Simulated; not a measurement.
Theory: DFT PBE, scalar-relativistic, plane waves, PAW. All cells share a 420 eV cutoff and Γ-centred k meshes spaced at most about 0.3 Å⁻¹ (2π included). No spin polarisation in the final relaxations.

These are static total energies at zero pressure.

Two relaxed structures of Cd₄SeS₃:

A.

Space group P3m1 (No. 156). a = 4.241 Å, b = 4.241 Å, c = 13.827 Å, α = 90.00°, β = 90.00°, γ = 120.00°
```csv
atom,site,symmetry,x,y,z
Cd,1b,3m.,0.3333,0.6667,0.0048
Cd,1b,3m.,0.3333,0.6667,0.4943
Cd,1c,3m.,0.6667,0.3333,0.2495
Cd,1c,3m.,0.6667,0.3333,0.7604
Se,1b,3m.,0.3333,0.6667,0.6885
S,1b,3m.,0.3333,0.6667,0.1908
S,1c,3m.,0.6667,0.3333,0.4356
S,1c,3m.,0.6667,0.3333,0.9460
```

B.

Space group P-4m2 (No. 115). a = 4.242 Å, b = 4.242 Å, c = 11.961 Å, α = 90.00°, β = 90.00°, γ = 90.00°
```csv
atom,site,symmetry,x,y,z
Cd,2g,2mm.,0.5000,0.0000,0.8784
Cd,2g,2mm.,0.5000,0.0000,0.3656
Se,1d,-4m2,0.0000,0.0000,0.5000
S,1a,-4m2,0.0000,0.0000,0.0000
S,2f,2mm.,0.5000,0.5000,0.2434
```

Question: Which would you expect to be lower, and how large is the difference?

Answer: They are level within the accuracy (1 meV/atom apart, with B the lower in these runs). A has Se and S ordered on wurtzite sites, space group P3m1 (No. 156), 26.9 Å³/atom and a gap of 0.74 eV on its mesh; B has Se and S ordered on zinc blende sites, space group P-4m2 (No. 115), 26.9 Å³/atom and a gap of 0.84 eV. In A, Cd on its first site has 4 S at 2.57–2.58 Å; Se is surrounded by 4 Cd at 2.64–2.69 Å; S on its first site is surrounded by 4 Cd at 2.57–2.58 Å; 5 more sites not described. In B, Cd on its first site has 4 S at 2.57 Å; Se has 4 Cd at 2.66 Å; S on a site of symmetry -4m2 has 4 Cd at 2.57 Å; 2 more sites not described. Both come from invented guesses.

Kohn–Sham gaps at this level usually fall short of measured ones. With atoms moved at random, P-4m2 came back. Other cells relaxed within their symmetry can be saddle points.

Cost: of two of the runs behind this (PBE cell relaxation; inputs of 8 atoms), the shorter took 44 s of wall time and the longer 2.4 min, on one thread of Intel Xeon Platinum 8259CL (Skylake/Cascade Lake). Launch command: `dft run input.yaml --threads 1 --pin off --max-ram 2560MiB --backend cpu --events-out ev --progress --plain --runs-dir out`. The hosts were shared, so the times are rough. The program was a development build.
